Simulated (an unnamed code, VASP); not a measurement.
**P in VASP and in the unnamed code**

File INCAR:

```
SYSTEM = P
ALGO = Normal
EDIFF = 1E-6
EDIFFG = -0.04
ENCUT = 600
GGA = PE
IBRION = 2
ISIF = 3
ISMEAR = 0
LASPH = .TRUE.
LCHARG = .FALSE.
LREAL = .FALSE.
LWAVE = .FALSE.
NELM = 100
NSW = 90
PREC = Accurate
SIGMA = 0.1
```

KPOINTS

```
k-points
0
G
  4 4 4
  0 0 0
```

File POSCAR:

```
P
1.0
    4.5650164700      0.0000000000      0.0000000000
    0.0000000000      4.5650164700      0.0000000000
    0.0000000000      0.0000000000      4.5515343700
P
6
Direct
    0.1548886100      0.3451113900      0.2500000000
    0.8451113900      0.6548886100      0.2500000000
    0.3451113900      0.8451113900      0.7500000000
    0.6548886100      0.1548886100      0.7500000000
    0.5000000000      0.5000000000      0.0000000000
    0.0000000000      0.0000000000      0.5000000000
```

Input for the unnamed code:

```yaml
crystal:
  lattice:
    - [4.56501647, 0.0, 0.0]
    - [0.0, 4.56501647, 0.0]
    - [0.0, 0.0, 4.55153437]
  atoms:
    - { symbol: P, position: [0.15488861, 0.34511139, 0.25] }
    - { symbol: P, position: [0.84511139, 0.65488861, 0.25] }
    - { symbol: P, position: [0.34511139, 0.84511139, 0.75] }
    - { symbol: P, position: [0.65488861, 0.15488861, 0.75] }
    - { symbol: P, position: [0.5, 0.5, 0.0] }
    - { symbol: P, position: [0.0, 0.0, 0.5] }
basis:
  ecutwfc: 420
kpoints:
  mp_grid: { grid: [4, 4, 4] }
hamiltonian:
  xc: pbe
scf:
  occupations: { method: gaussian, width: 0.1 }
  lower_state_search: "off"
output:
  forces: true
  stress: true
  eigenvalues: true
relax:
  adjacent_minimum: "off"
  f_tol: 0.04
  max_steps: 70
  cell: { stress_tol: 0.4 }
```

Alike in both runs: task relaxation of cell and atoms; functional PBE; k mesh 4 × 4 × 4; occupations gaussian, width 0.1 eV; no spin polarisation.

|  | VASP | unnamed code |
| --- | --- | --- |
| version | VASP 6.6.1 | unnamed code |
| potentials or method | VASP PAW PBE potentials, release 64 (P) | scalar-relativistic, plane waves, PAW |
| plane-wave cutoff (eV) | 600 | 420 |
| valence electrons in the cell | 30 | 30 |

The unnamed code gave:

```
gap on the k mesh at the Fermi level, each at its own relaxed structure (eV) : none
relaxed volume (Å³/atom)                                                     : 21.03
relaxed cell length with the largest relative difference (Å)                 : 4.673
energy change over the relaxation (meV/atom)                                 : -404
```

Question: What did VASP give for the same quantities?

Answer: gap on the k mesh at the Fermi level, each at its own relaxed structure (eV): none; relaxed volume (Å³/atom): 20.97; relaxed cell length with the largest relative difference (Å): 4.654; energy change over the relaxation (meV/atom): -392.

A gap of «none» marks a metal or a gap that the smearing closes.

Caveats: the volume moved by over 15 % (VASP).

Time and hardware:

|  | VASP | unnamed code |
| --- | --- | --- |
| wall time | not given | 27 s |
| run on | 1 core | 1 thread |
| processor | AMD EPYC 7R43 (Zen 3) | Arm Neoverse V2 |
| launch command | `mpirun -np 1 vasp_std > vasp.out` | `dft run input.yaml --threads 1 --pin off --max-ram 2560MiB --backend cpu --events-out ev --progress --plain --runs-dir out` |

Each time is that of a single run on a host shared with other jobs, which can slow it. The unnamed code's time covers its whole relaxation, of 8 steps. The unnamed code was a development build. These times show the scale of the cost.
